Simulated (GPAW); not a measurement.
Crystal: CuO.

```xyz
4
Lattice="3.1755 0.0000 0.0000 0.0000 3.1755 0.0000 0.0000 0.0000 4.6495" Properties=species:S:1:pos:R:3 pbc="T T T"
Cu    0.0000    0.0000    0.0000
Cu    1.5877    1.5877    0.0000
O     1.5877    0.0000    1.2414
O     0.0000    1.5877    3.4081
```

The cell was built by a generator and needn't be a form met in nature.

| Quantity | Value |
| --- | --- |
| Program | GPAW 26.7.0 |
| Task | relaxation of cell and atoms |
| Functional | PBEsol |
| Dispersion | D3 |
| Potentials or basis | PAW data sets generated in the run's folder for this functional |
| Cutoff | 800 eV |
| Basis | pw |
| k mesh | 6 × 6 × 4 |
| Occupations | fermi-dirac, width 0.05 eV |
| Spin | no spin polarisation |

At the start: pressure 9.6 GPa; volume 11.72 Å³/atom.

Problem. Where does the relaxation end?

Solution. Over 22 steps the energy falls by 695.0 meV/atom and the volume is 11.04 Å³/atom (-5.8 %); space group P4/nmm (No. 129, to 0.05 Å).

Step by step:
| step | energy change (eV) | largest force (eV/Å) | pressure (GPa) | volume (Å³) |
| --- | --- | --- | --- | --- |
| 1 | 0.0000 | 1.0253 | 9.61 | 46.88 |
| 2 | -0.1170 | 0.9321 | 9.08 | 47.24 |
| 3 | -0.8740 | 0.5900 | 4.62 | 50.49 |
| 4 | -1.3535 | 0.5868 | -0.69 | 53.92 |
| 5 | -1.5954 | 0.9741 | -6.62 | 57.42 |
| 6 | -1.7688 | 1.5690 | -11.56 | 60.22 |
| 7 | -1.7275 | 1.1741 | -18.02 | 63.19 |
| 8 | -1.9790 | 1.4367 | -12.64 | 60.41 |
| 9 | -2.1594 | 1.2645 | -8.98 | 58.57 |
| 10 | -2.5101 | 0.4128 | 1.61 | 54.09 |
| 11 | -2.6205 | 0.1493 | -0.40 | 53.61 |
| 12 | -2.6674 | 0.0210 | -1.96 | 52.78 |
| 13 | -2.6964 | 0.0039 | -2.24 | 51.39 |
| 14 | -2.7375 | 0.0022 | -3.11 | 49.04 |
| 15 | -2.7567 | 0.1514 | -3.98 | 46.61 |
| 16 | -2.7642 | 0.1265 | -1.95 | 46.15 |
| 17 | -2.7647 | 0.1256 | -0.61 | 45.67 |
| 18 | -2.7654 | 0.1109 | -0.37 | 45.68 |
| 19 | -2.7686 | 0.0743 | 0.45 | 45.37 |
| 20 | -2.7747 | 0.0208 | 1.29 | 44.69 |
| 21 | -2.7784 | 0.0040 | 1.00 | 44.16 |
| 22 | -2.7800 | 0.0097 | 0.11 | 44.15 |

Final structure:
```
Cu O
1.0
     3.84438    0.00000    0.00000
     0.00000    3.84438    0.00000
     0.00000    0.00000    2.98706
Cu O
2 2
Direct
  0.00000 0.00000 0.00000
  0.50000 0.50000 0.00000
  0.50000 0.00000 0.95734
  0.00000 0.50000 0.04266
```

Caveat: with this Cu data set, volumes or pressures lay over 1.5 % or 2 GPa off other programs in two to four cells of ten; the real-space grid changes only in steps as the cell moves; the run has no spin polarisation; pairwise dispersion overbinds metals, which lowers pressure and volume.

Time and hardware: the PBEsol+D3 cell relaxation behind this (4 atoms in its input) took 16 min on one thread of Arm Neoverse V2. The host was shared, so the time is rough.
